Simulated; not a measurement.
The calculation used DFT PBE, scalar-relativistic, plane waves, PAW. All cells share a 420 eV cutoff and Γ-centred k meshes spaced at most about 0.3 Å⁻¹ (about 0.25 or finer for metals, 2π included). No spin polarisation in the final relaxations.

All energies are static (0 K, no zero-point motion).

Compare these two cells of InSbSeS2, each relaxed at this level.

A.

Space group Pmm2 (No. 25). a = 4.306 Å, b = 5.153 Å, c = 6.302 Å, α = 90.00°, β = 90.00°, γ = 90.00°
```tsv
atom	site	symmetry	x	y	z
In	1d	mm2	0.5000	0.5000	0.5862
Sb	1a	mm2	0.0000	0.0000	0.1647
Se	1c	mm2	0.5000	0.0000	0.4351
S	1b	mm2	0.0000	0.5000	0.3502
S	1d	mm2	0.5000	0.5000	0.9638
```

B.

Space group P3m1 (No. 156). a = 3.872 Å, b = 3.872 Å, c = 10.188 Å, α = 90.00°, β = 90.00°, γ = 120.00°
| atom | site | symmetry | x | y | z |
| --- | --- | --- | --- | --- | --- |
| In | 1b | 3m. | 0.3333 | 0.6667 | 0.9881 |
| Sb | 1c | 3m. | 0.6667 | 0.3333 | 0.6234 |
| Se | 1a | 3m. | 0.0000 | 0.0000 | 0.4586 |
| S | 1c | 3m. | 0.6667 | 0.3333 | 0.1108 |
| S | 1a | 3m. | 0.0000 | 0.0000 | 0.8190 |

Question: Which form is favoured at zero pressure, and by what margin per atom?

Answer: B is lower, by 163 meV/atom. A has space group Pmm2 (No. 25), 28.0 Å³/atom and no gap on its mesh; B has space group P3m1 (No. 156), 26.5 Å³/atom and a gap of 0.43 eV. Counting S, Sb or Se atoms around In (for each partner element, those within 1.25 times its shortest distance or 1.15 times the sum of covalent radii, where it is the nearest in units of that sum or under 1.3), A has In 5 and B has In 6. In A, In is surrounded by 1 S at 2.38 Å, 2 S at 2.62 Å and 2 Se at 2.75 Å; Sb has 2 Se at 2.75 Å and 2 S at 2.83 Å; around Se lie 2 Sb at 2.75 Å, 2 In at 2.75 Å and 4 S at 3.40 Å; S on its first site is surrounded by 2 In at 2.62 Å, 2 Sb at 2.83 Å, 2 S at 3.25 Å and 4 Se at 3.40 Å; 1 more site not described. In B, In is surrounded by 3 S at 2.56 Å and 3 S at 2.82 Å; Sb has 3 Se at 2.80 Å and 3 S at 2.99 Å; Se has 3 Sb at 2.80 Å; around S on its first site lie 3 In at 2.56 Å; 1 more site not described. Both come from invented guesses.

No dispersion correction is applied, so the spacing and binding between layers, chains or molecules are poorly described (Pmm2, P3m1), and this can change margins and order among such cells. Spin–orbit coupling, which can matter for Sb, is left out. Kohn–Sham gaps at this level usually fall short of measured ones. The missing spin–orbit coupling can work the other way here. The zero gap of Pmm2 may come from the functional, which often closes small gaps. Cells relaxed within their symmetry can be saddle points.

Cost: of two of the runs behind this (PBE cell relaxation; inputs of 5 atoms), the shorter took 1.9 min of wall time and the longer 3.1 min, on one thread of Arm Neoverse V2. Launch command: `dft run input.yaml --threads 1 --pin off --max-ram 2560MiB --backend cpu --events-out ev --progress --plain --runs-dir out`. The hosts were shared, and the program was a development build.
